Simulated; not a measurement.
Theory: DFT PBE, scalar-relativistic, plane waves, PAW. Settings of the last relaxation (8-atom cell): 420 eV, 8×8×8 k points, Gaussian smearing of 0.10 eV, no spin polarisation.

Formation energies are uncorrected and count from the elements' standard states at the same level.

Problem. Give a relaxed trial structure of a cubic metal that holds V and 1 more element, with a formation energy near −0.36 eV/atom and a density near 6.31 g/cm³, in a cell of 8 atoms. Its symmetry should be Pm-3n (No. 223).

Solution. V3S, space group Pm-3n (No. 223). V is surrounded by 2 V at 2.30 Å, 4 S at 2.57 Å and 8 V at 2.82 Å; S has 12 V at 2.57 Å.

```
V S
1.0
     4.59997    0.00000    0.00000
     0.00000    4.59997    0.00000
     0.00000    0.00000    4.59997
V S
6 2
Direct
  0.25000 0.00000 0.50000
  0.50000 0.75000 0.00000
  0.75000 0.00000 0.50000
  0.50000 0.25000 0.00000
  0.00000 0.50000 0.75000
  0.00000 0.50000 0.25000
  0.00000 0.00000 0.00000
  0.50000 0.50000 0.50000
```

The volume per atom is 12.17 Å³, the density is 6.31 g/cm³ and the formation energy is −0.36 eV/atom. The gap on the 8×8×8 mesh of the 8-atom cell is 0 eV (a metal).

The structure comes from a generated guess, relaxed at this level; another structure or a mixture of phases may lie lower. Other answers may fit too; this one was computed.

No Hubbard U is applied to the 3d shell of V. The reference form of S is held partly by dispersion forces, which this level lacks. Trial moments died out on the coarse mesh, so the last step has no spin; another magnetic start might hold. Symmetry constrained the relaxation, so the result can be a saddle point.

Wall times with 8 atoms in the input, where recorded: PBE single point, 23 s; PBE cell relaxation (2 runs), 93 s to 2.1 min each. They ran on one thread of Intel Xeon at 2.5 GHz (Skylake/Cascade Lake). Launch command: `dft run input.yaml --threads 1 --pin off --max-ram 2560MiB --backend cpu --events-out ev --progress --plain --runs-dir out`. Each time covers all that its run computed. The hosts were shared with other jobs. The program was a development build.
